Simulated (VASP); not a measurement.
**TePb (square AB sheet): single point with PBE**

Slab: TePb (square AB sheet), a slab with vacuum.

```xyz
2
Lattice="4.4932 0.0000 0.0000 0.0000 4.4932 0.0000 0.0000 0.0000 16.0000" Properties=species:S:1:pos:R:3 pbc="T T T"
Pb    0.0000    0.0000    8.0000
Te    2.2466    2.2466    8.0000
```

```yaml
Program: VASP 6.6.1
Task: single point
Functional: PBE
Potentials_or_basis: VASP PAW PBE potentials, release 64 (Pb_d, Te)
Cutoff: 520 eV
k_mesh: 8 × 8 × 1
Occupations: fermi-dirac, width 0.03 eV
Spin: non-collinear spin, zero start, spin-orbit coupling
Starting_moments: "[[0.0, 0.0, 0.0], [0.0, 0.0, 0.0]] μB"
```

| Property | Result |
| --- | --- |
| Net moment | 0.00 μB per cell |
| Valence electrons inside the program's atomic spheres | Pb 11.86; Te 3.36 |

Moments on the atoms (μB; x, y, z):
```
Pb  0.00 0.00 0.00
Te  0.00 0.00 0.00
```

It took 9.3 min on 1 thread of Intel(R) Xeon(R) 6975P-C (Granite Rapids), on a shared host, peak memory 1.1 GiB.
